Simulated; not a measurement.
An input:

```yaml
crystal:
  lattice:
    - [-3.3205429794, 3.3503901691, 1.7721264118]
    - [3.3503901691, -3.3205429794, 1.7721264118]
    - [3.3015983409, 3.3015983409, -1.7174612292]
  atoms:
    - { symbol: Bi, position: [3.44176e-05, 0.9999655824, 0.0] }
    - { symbol: Bi, position: [0.7499655824, 0.2500344176, 0.5] }
hamiltonian:
  xc: rpbe
  pseudopotentials:
    kind: paw
    paw:
      Bi: "pseudopotentials/Bi.paw"
basis:
  ecutwfc: 420
  fft_grid_basis: typed
kpoints:
  mp_grid: { grid: [12, 12, 8], shift: [0, 0, 0] }
magnetization:
  spin_polarized: false
scf:
  occupations: { method: fermi_dirac, width: 0.1 }
  lower_state_search: "off"
output:
  stress: true
```

and its output:

```
Engine: dft, x86_64-unknown-linux-gnu
Pseudopotentials: kind: paw
Pseudopotential: Bi, paw, valence charge 15, recommended cutoff 420 eV (normal) 
Functional definition: RPBE
  parameter kappa = 0.804
  parameter beta = 0.06672455060314922
  exchange = rpbe_x(kappa = kappa, mu = beta*pi^2/3)
  correlation = pbe_c(beta = beta)
Crystal: 2 atoms, lattice volume = 78.403 Å³
Basis set: ecut = 420 eV, 1537 PW (Γ)
Bands: 19, of which v1, the nominal top of the filled ones, is band 15 counted from 1 (14 counted from 0)
Symmetry: 4 space group operations
Space group: C2/c (ITA 15), of the structure as read, at distance tolerance 4.3e-5 Å
k-points: 320 of 1152
Non-local potential: Bi, projectors of the file, l = 0: 2, l = 1: 2, l = 2: 2, l = 3: 2
PAW form: soft (Blöchl's): semilocal exchange-correlation on the pseudo side does not see the compensation charge
PAW frozen core: Bi, regenerated for the run's functional, and the local potential with it (the file was generated under x = pbe(κ = 0.804, μ = 0.2195149727645171), c = pbe(β = 0.06672455060314922))
PAW one-centre angular grid: Bi, 590 points (default); XC on 64 Gauss nodes
Initial density: superposition of atomic densities (neutral atoms: chi_scale 0, normalization atom), corrected by the library's trained network
Initial wavefunctions: pseudopotential atomic-orbital guess
Functional: x = rpbe, c = pbe(β = 0.06672455060314922)
SCF iter   1: F=—  HF=-24824.034349 eV  |F-HF|=—  |Δ(HF+E_count)|=         —  Δρ=1.86e-3  dr2=2.70e-3  ethr=1.77e-3  ⟨swp⟩=6.1  Hψ=30046  notcnv=0
SCF iter   2: F=—  HF=-24824.033295 eV  |F-HF|=—  |Δ(HF+E_count)|=   1.05e-3  Δρ=8.15e-4  dr2=6.86e-4  ethr=9.01e-6  ⟨swp⟩=2.4  Hψ=13340  notcnv=0
SCF iter   3: F=—  HF=-24824.033336 eV  |F-HF|=—  |Δ(HF+E_count)|=   4.10e-5  Δρ=3.17e-4  dr2=1.27e-4  ethr=2.29e-6  ⟨swp⟩=2.1  Hψ=7154  notcnv=0
SCF iter   4: F=—  HF=-24824.033341 eV  |F-HF|=—  |Δ(HF+E_count)|=   5.40e-6  Δρ=7.62e-5  dr2=5.89e-6  ethr=4.25e-7  ⟨swp⟩=2.9  Hψ=11222  notcnv=0
SCF iter   5: F=—  HF=-24824.033344 eV  |F-HF|=—  |Δ(HF+E_count)|=   3.00e-6  Δρ=1.63e-5  dr2=3.14e-7  ethr=1.96e-8  ⟨swp⟩=2.9  Hψ=11460  notcnv=0
SCF iter   6: F=-24824.033344 eV  HF=-24824.033344 eV  |F-HF|=1.35e-8  |Δ(HF+E_count)|=   2.75e-7  Δρ=5.54e-6  dr2=2.36e-8  ethr=3.33e-10  ⟨swp⟩=5.0  Hψ=23496  notcnv=0
SCF 1 converged in 6 iterations: F = -24824.033344 eV  dr2 = 2.36e-8
SCF converged after 6 iterations
Free energy (F): -24824.033344 eV
Harris-Foulkes:  -24824.033344 eV  (|F-HF|=1.35e-8)
Internal energy: -24823.988685 eV  (E = F + TS)
E sigma→0 (E₀):  -24824.011015 eV
Entropy (-TS):   -0.044659 eV (-22.330 meV/atom)
Fermi energy:    8.375478 eV
--- Per-component energies (eV) ---
  E_band       = -257.359353
  E_kinetic    = 599.719286
  E_local      = -3198.459677  (includes V_loc(G=0)·N_el)
  E_nonlocal   = 1119.097814
  E_hartree    = 1039.412543
  E_xc         = -300.781632
  E_vxc        = -285.058680  (∫ρ·V_xc dr)
  E_paw        = -21357.305655  (= ΣΔE_a)
  E_vpaw       = -571.483147  (= ΣTr[D̂ρ^β])
  E_aug_tail   = -0.000823  (compensation charges beyond the density's cutoff)
  E_ewald      = -2725.786323
  E_core_change = 0.115784  (= ΣΔE_core)
  E_smearing   = -0.044659  (= −TS)
  E_closure    = -0.000000  (closes the sum)
  Σ components = -24824.033344   (vs F -24824.033344, Δ=0.00e0)
--- Stress (GPa, compression-positive) ---
       -3.752105       0.116645      -0.088796
        0.116645      -3.752105      -0.088796
       -0.088796      -0.088796      -3.753152
  P = ⅓ Tr σ = -3.7525 GPa (-37.525 kbar)
```

The RPBE equation of state behind this (2 atoms in its input) needed 9 s of wall time on 2 threads of AMD EPYC 7R43 (Zen 3). The host was shared, and the program was a development build.
